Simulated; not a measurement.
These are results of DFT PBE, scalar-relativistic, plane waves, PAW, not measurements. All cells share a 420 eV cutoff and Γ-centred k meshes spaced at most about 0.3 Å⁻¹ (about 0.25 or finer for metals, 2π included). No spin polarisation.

All energies are static (0 K, no zero-point motion).

Compare these two cells of Al2In3, each relaxed at this level.

A.

```
CELL_PARAMETERS angstrom
7.84439 0.00000 0.00000
0.00000 7.84439 0.00000
0.00000 0.00000 7.67225
ATOMIC_POSITIONS crystal
Al 0.62378 0.62378 0.69061
Al 0.62378 0.62378 0.30939
Al 0.37622 0.37622 0.69061
Al 0.37622 0.37622 0.30939
Al 0.12378 0.87622 0.19061
Al 0.12378 0.87622 0.80939
Al 0.87622 0.12378 0.19061
Al 0.87622 0.12378 0.80939
In 0.00000 0.50000 0.25000
In 0.00000 0.50000 0.75000
In 0.50000 0.00000 0.25000
In 0.50000 0.00000 0.75000
In 0.21231 0.21231 0.00000
In 0.14423 0.14423 0.50000
In 0.78769 0.78769 0.00000
In 0.85577 0.85577 0.50000
In 0.64423 0.35577 0.00000
In 0.71231 0.28769 0.50000
In 0.35577 0.64423 0.00000
In 0.28769 0.71231 0.50000
```

B.

```
CELL_PARAMETERS angstrom
1.61695 0.93355 12.89465
-1.61695 0.93355 12.89465
0.00000 -1.86709 12.89465
ATOMIC_POSITIONS crystal
Al 0.60289 0.60289 0.60289
Al 0.39711 0.39711 0.39711
In 0.20451 0.20451 0.20451
In 0.79549 0.79549 0.79549
In 0.00000 0.00000 0.00000
```

Task: Which is lower in energy, and by how much?

Result: A is lower, by 30 meV/atom. A has space group P4_2/mnm (No. 136), 23.6 Å³/atom and no gap on its mesh; B has Al and In ordered on fcc sites, space group R-3m (No. 166), 23.4 Å³/atom and no gap. Counting all near atoms (those within 1.25 times the shortest distance at each site; a plus sign parts nearer from farther groups; a slash parts the counts of unlike sites), A has Al 10, In 12/7+6/14 and B has Al 12, In 12. Even the lower one lies +0.13 eV/atom against the reference forms of the elements (uncorrected), so neither is stable at this level. In A, around Al lie 1 Al at 2.75 Å, 1 Al at 2.92 Å and 8 In at 2.96–3.17 Å; In on a site of symmetry -4 is surrounded by 4 Al at 3.14 Å, 8 In at 3.40–3.57 Å and 2 In at 3.84 Å; In on a site of symmetry m2m has 6 Al at 2.99–3.09 Å, 6 In at 3.40–3.57 Å and 2 In at 3.91 Å; 1 more site not described. In B, Al is surrounded by 6 In at 3.09–3.13 Å and 6 Al at 3.23 Å; In on a site of symmetry 3m has 3 Al at 3.13 Å, 6 In at 3.23 Å and 3 In at 3.47 Å; In on a site of symmetry -3m is surrounded by 6 Al at 3.09 Å and 6 In at 3.23 Å. Origin: A, invented, then shaken at random and relaxed again; B, invented.

For metals, differences of a few meV/atom aren't resolved. Cells relaxed within their symmetry can be saddle points.
